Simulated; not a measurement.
Al₄Ni₃Pd: relaxed-ion elastic tensor

Level of theory: DFT PBE, scalar-relativistic, plane waves, PAW. Plane waves to 420 eV; Γ-centred k mesh 12×12×4; Fermi-Dirac smearing of 0.15 eV. No spin polarisation.

Relaxed structure:
```yaml
crystal:
  lattice:
    - [2.92387, 0.00000, 0.00000]
    - [0.00000, 2.92387, 0.00000]
    - [0.00000, 0.00000, 11.92427]
  atoms:
    - { symbol: Al, position: [0.00000, 0.00000, 0.85963] }
    - { symbol: Al, position: [0.00000, 0.00000, 0.14037] }
    - { symbol: Al, position: [0.00000, 0.00000, 0.37985] }
    - { symbol: Al, position: [0.00000, 0.00000, 0.62015] }
    - { symbol: Ni, position: [0.50000, 0.50000, 0.26026] }
    - { symbol: Ni, position: [0.50000, 0.50000, 0.50000] }
    - { symbol: Ni, position: [0.50000, 0.50000, 0.73974] }
    - { symbol: Pd, position: [0.50000, 0.50000, 0.00000] }
```

The cell was found from a structure generator's guess, not taken from experiment. In a metal, frequencies and elastic constants depend on the k mesh and the smearing, soft modes and shear constants most.

(1) Give the relaxed-ion elastic constants (GPa, Voigt order xx yy zz yz xz xy, on the Cartesian axes of the cell above).

(2) Is the crystal stable against homogeneous strain?

(3) And the moduli of a polycrystal (Hill averages)?

## Answers

(1)
C11 = 201.5, C12 = 131.5, C13 = 138.3, C22 = 201.5, C23 = 138.3, C33 = 194.6, C44 = 103.9, C55 = 103.9, C66 = 102.2 GPa; the others vanish.

(2) Yes: the least eigenvalue of the tensor is 56.3 GPa.

(3) B = 157 GPa, G = 64 GPa, E = 169 GPa, ν = 0.32.

The PBE elastic-constant run behind this (8 atoms in its input) took 16 min (wall time) on one thread of Intel Xeon Platinum 8488C (Sapphire Rapids), with a peak memory of 1.1 GiB. Launch command: `dft run input.yaml --threads 1 --pin off --max-ram 2560MiB --backend cpu --events-out ev --progress --plain --runs-dir out`. The host was shared with other jobs. The program was a development build.
